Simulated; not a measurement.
A trial cell of Mg6ZrN, before relaxation:

```xyz
16
Lattice="3.2200 0.0000 0.0000 0.0000 3.2200 0.0000 0.0000 0.0000 31.0000" Properties=species:S:1:pos:R:3 pbc="T T T"
Mg    1.6100    0.0000   18.8201
Mg    0.0000    1.6100   16.6067
Mg    0.0000    1.6100   12.1799
Mg    1.6100    0.0000   14.3933
Mg    0.0000    1.6100   25.4634
Mg    1.6100    0.0000   23.2500
Mg    0.0000    1.6100   21.0366
Mg    0.0000    1.6100    3.3201
Mg    1.6100    0.0000   27.6799
Mg    1.6100    0.0000    5.5366
Mg    0.0000    1.6100    7.7500
Mg    1.6100    0.0000    9.9634
Zr    0.0000    1.6100   29.8933
Zr    1.6100    0.0000    1.1067
N     0.0000    1.6100    1.1067
N     1.6100    0.0000   29.8933
```

All numbers below come from DFT PBE, scalar-relativistic, plane waves, PAW. Cutoff 420 eV, Gaussian smearing, Γ-centred meshes. Cell and atoms relax first on a coarse mesh, the cell is then made exact in the group found at 0.06 to 0.08 Å, and last on a converged mesh; the steps can't lower the symmetry of their start. No spin polarisation.

A guess keeps its type if space group and coordination stay and the shape of the cell changes little (axis ratios within about 15 %, angles within 6°); the volume may change.

Problem. Will the relaxed cell still be of the starting type?

Solution. It keeps its type. The symmetry stays P4/nmm (No. 129). The volume per atom grows by 0.8 %, from 20.1 to 20.3 Å³. The shortest distance goes from 2.21 Å (Mg–N and Zr–N) to 2.24 Å (Zr–N). The ratio c/a of the conventional cell changes by a factor of 0.99. Counting neighbours within 15 % of an atom's shortest distance, the start has Mg 1/12, N 6, Zr 5 and the end Mg 1/12, N 6, Zr 5.

The zero of energy is the elements' standard structures at the same level (N₂ as a molecule); no fitted shifts are applied.

Problem. At what energy does it end?

Solution. −0.37 eV/atom. It lies below the elements, which doesn't yet make it stable against other compounds or structures.

The last run used a 10×10×1 mesh (in the run's order of axes) for its 16-atom cell and Gaussian smearing of 0.10 eV. A later test with randomly moved atoms came back to the same energy, though modes that don't fit the test's cell weren't probed.

In counts of neighbours, a slash parts the counts of unlike sites.

Wall-clock times with 16 atoms in the input, where recorded: PBE single point, 44 s; PBE cell relaxation (2 runs), 36 s to 2.3 min each. They ran on one thread of Intel Xeon Platinum 8375C (Ice Lake). Launch command: `dft run input.yaml --threads 1 --pin off --max-ram 2560MiB --backend cpu --events-out ev --progress --plain --runs-dir out`. This isn't a like-for-like benchmark. The hosts were shared, so the times are rough. The program was a development build.
